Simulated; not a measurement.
Computed with an electronic-structure code, DFT PBE, scalar-relativistic, plane waves, PAW. All cells share a 420 eV cutoff and Γ-centred k meshes spaced at most about 0.3 Å⁻¹ (about 0.25 or finer for metals, 2π included). Collinear spin in cells that started with moments and kept them past the coarse steps, no spin elsewhere.

These are static total energies at zero pressure.

Compare these two cells of MgTiN, each relaxed at this level.

A. (site moments Ti 0.3 μB) Space group P4/mmm (No. 123), tetragonal, a = 3.149 Å, c = 4.024 Å. Mg is surrounded by 4 N at 2.23 Å, 8 Ti at 3.00 Å and 4 Mg at 3.15 Å; Ti has 2 N at 2.01 Å, 8 Mg at 3.00 Å and 4 Ti at 3.15 Å; N is surrounded by 2 Ti at 2.01 Å and 4 Mg at 2.23 Å.

B. (no spin) Space group P4mm (No. 99), tetragonal, a = 3.170 Å, c = 6.562 Å. Around Mg lie 1 N at 1.95 Å, 1 Ti at 2.96 Å and 4 Mg at 3.17 Å; around Ti lie 1 N at 1.65 Å, 1 Mg at 2.96 Å and 4 Ti at 3.17 Å; N is surrounded by 1 Ti at 1.65 Å and 1 Mg at 1.95 Å.

**Question.** Which is lower in energy, and by how much?

**Answer.** A is lower, by 1.27 eV/atom. A has space group P4/mmm (No. 123), 13.3 Å³/atom and no gap on its mesh; B has space group P4mm (No. 99), 22.0 Å³/atom and no gap. Counting N atoms around Mg and Ti (those within 1.25 times the shortest such distance or 1.15 times the sum of covalent radii, 1.27 where that leaves under three), A has Mg 4, Ti 2 and B has Mg 1, Ti 1. Their magnetic states differ too, which can make part of the margin. The denser one is the lower, and pressure would at first widen the difference. Both come from invented guesses. A third cell relaxed alike, in P4/nmm, lies 0.33 eV/atom below the lower of the two.

Another magnetic order may lie lower. Cells relaxed within their symmetry can be saddle points.

Timing: 3 of the runs behind this (PBE cell relaxation; inputs of 3 to 6 atoms) needed 3.8 to 4.6 min of wall time each, on one thread of Intel Xeon at 2.5 GHz (Skylake/Cascade Lake). Launch command: `dft run input.yaml --threads 1 --pin off --max-ram 2560MiB --backend cpu --events-out ev --progress --plain --runs-dir out`. The hosts were shared, so the times are rough. The program was a development build.
